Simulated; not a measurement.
The calculation used an electronic-structure code, DFT PBE, scalar-relativistic, plane waves, PAW. Settings: cutoff 420 eV, Γ-centred meshes spaced at most about 0.3 Å⁻¹, and about 0.25 Å⁻¹ or finer for metals (2π included), Gaussian smearing. Collinear spin in cells that started with moments and kept them past the coarse steps, no spin elsewhere.

All energies are static (0 K, no zero-point motion).

Two forms of VWS₃ were relaxed alike.

A. (site moments V 1.7; W -2.3 μB)

Space group P4/mmm (No. 123). a = 4.574 Å, b = 4.574 Å, c = 4.313 Å, α = 90.00°, β = 90.00°, γ = 90.00°
| atom | site | symmetry | x | y | z |
| --- | --- | --- | --- | --- | --- |
| V | 1d | 4/mmm | 0.5000 | 0.5000 | 0.5000 |
| W | 1b | 4/mmm | 0.0000 | 0.0000 | 0.5000 |
| S | 2f | mmm. | 0.0000 | 0.5000 | 0.0000 |
| S | 1c | 4/mmm | 0.5000 | 0.5000 | 0.0000 |

B. (site moments V 1.9; W 0.7; S -0.1 (×2) μB)

Space group P-6m2 (No. 187). a = 3.784 Å, b = 3.784 Å, c = 8.194 Å, α = 90.00°, β = 90.00°, γ = 120.00°
```
atom  site  symmetry       x       y       z
   V    1a      -6m2  0.0000  0.0000  0.0000
   W    1f      -6m2  0.6667  0.3333  0.5000
   S    2h       3m.  0.3333  0.6667  0.8363
   S    1b      -6m2  0.0000  0.0000  0.5000
```

Question: Which would you expect to be lower, and how large is the difference?

Answer: B is lower, by 1.09 eV/atom. A has space group P4/mmm (No. 123), 18.0 Å³/atom and no gap on its mesh; B has space group P-6m2 (No. 187), 20.3 Å³/atom and no gap. Counting S atoms around V and W (those within 1.25 times the shortest such distance or 1.15 times the sum of covalent radii, 1.27 where that leaves under three; a plus sign parts nearer from farther groups), A has V 2+8, W 8+8 and B has V 6, W 3. A holds S–S nets (shortest 2.29 Å); in B the shortest S–S distance is 2.68 Å, near bonding range too. Their magnetic states differ too, which can make part of the margin. Even the lower one lies +0.22 eV/atom against the reference forms of the elements (uncorrected), so neither is stable at this level. In A, V has 2 S at 2.16 Å, 8 S at 3.14 Å and 4 W at 3.23 Å; W has 8 S at 3.14 Å, 4 V at 3.23 Å and 8 S at 3.89 Å; S on a site of symmetry mmm is surrounded by 2 S at 2.29 Å, 4 V at 3.14 Å and 4 W at 3.14 Å; 1 more site not described. In B, V is surrounded by 6 S at 2.56 Å; W is surrounded by 3 S at 2.18 Å; around S on a site of symmetry 3m lie 3 V at 2.56 Å and 1 S at 2.68 Å; 1 more site not described. Both come from invented guesses.

Weakly bound directions are ill-defined at this level, which has no dispersion term (P-6m2), and this can change margins and order among such cells. These runs have no spin–orbit coupling, which can matter for W. No Hubbard U is applied to the 3d shell of V. Another magnetic order may lie lower. Cells relaxed within their symmetry can be saddle points.

Timing: of two of the runs behind this (PBE cell relaxation; inputs of 5 atoms), the shorter needed 6.5 min of wall time and the longer 7.2 min, on one thread of Intel Xeon at 2.5 GHz (Skylake/Cascade Lake). Launch command: `dft run input.yaml --threads 1 --pin off --max-ram 2560MiB --backend cpu --events-out ev --progress --plain --runs-dir out`. The hosts were shared, so the times are rough. The program was a development build.
